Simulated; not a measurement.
The calculation used DFT PBE, scalar-relativistic, plane waves, PAW, and for the lanthanide a 4f-in-core norm-conserving potential. Settings: cutoff 690 eV, Γ-centred meshes spaced at most about 0.3 Å⁻¹, and about 0.25 Å⁻¹ or finer for metals (2π included), Gaussian smearing. No spin polarisation in the final relaxations.

All energies are static (0 K, no zero-point motion). All come from trial cells, and lower structures may exist.

**Question.** Order these relaxed structures of Sm₃O by energy, lowest first, with the energy over the lowest of them.
A. Space group Pm-3m (No. 221), cubic, a = 4.575 Å. Sm has 4 O at 3.24 Å and 8 Sm at 3.24 Å; O has 12 Sm at 3.24 Å.
B. Space group Fm-3m (No. 225), cubic, a = 7.403 Å. Sm on a site of symmetry -43m is surrounded by 4 O at 3.21 Å, 4 Sm at 3.21 Å and 6 Sm at 3.70 Å; around Sm on a site of symmetry m-3m lie 8 Sm at 3.21 Å and 6 O at 3.70 Å; O is surrounded by 8 Sm at 3.21 Å and 6 Sm at 3.70 Å.
C. Space group I4/mmm (No. 139), tetragonal, a = 3.999 Å, c = 13.197 Å. Sm on a site of symmetry -4m2 is surrounded by 4 Sm at 2.83 Å, 4 O at 3.86 Å and 8 Sm at 3.86–4.00 Å; around Sm on a site of symmetry 4/mmm lie 4 O at 2.83 Å and 12 Sm at 3.86–4.00 Å; around O lie 4 Sm at 2.83 Å.
D. Space group P6/mmm (No. 191), hexagonal, a = 5.844 Å, c = 3.594 Å. Sm is surrounded by 2 O at 2.92 Å, 4 Sm at 2.92 Å and 2 Sm at 3.59 Å; around O lie 6 Sm at 2.92 Å and 2 O at 3.59 Å.

**Answer.** C (0 meV/atom), A (110 meV/atom), D (158 meV/atom), B (337 meV/atom). Forms: C I4/mmm; A Pm-3m; D P6/mmm; B BiF3 (D0_3) type, Fm-3m. Counting Sm atoms around O (those within 1.25 times the shortest such distance or 1.15 times the sum of covalent radii, 1.27 where that leaves under three; a plus sign parts nearer from farther groups; the shortest distance is added where it exceeds 1.18 times the sum of covalent radii): C has O 4; A has O 12 from 3.2 Å; D has O 6; B has O 8+6 from 3.2 Å.

In I4/mmm, Pm-3m, P6/mmm, Fm-3m an odd number of valence electrons (the lanthanide is held trivalent, its 4f shell in the core) allows no gap without spin; another valence of the lanthanide, a larger cell or a magnetic state could open one. A magnetic state wasn't ruled out in cells without spin, among them I4/mmm, Pm-3m, P6/mmm, Fm-3m. Cells relaxed within their symmetry can be saddle points. Some structure types and database cells were kept out of the candidates from the start, so a known form may be missing.

The lanthanide is trivalent by construction, without f bands, f moments or other valences.

Cost: 4 of the runs behind this (PBE cell relaxation; inputs of 4 atoms) took 54 s to 7.4 min of wall time each, on one thread of Intel Xeon at 2.7 GHz. Launch command: `dft run input.yaml --threads 1 --pin off --max-ram 2560MiB --backend cpu --events-out ev --progress --plain --runs-dir out`. The hosts were shared with other jobs. The program was a development build.
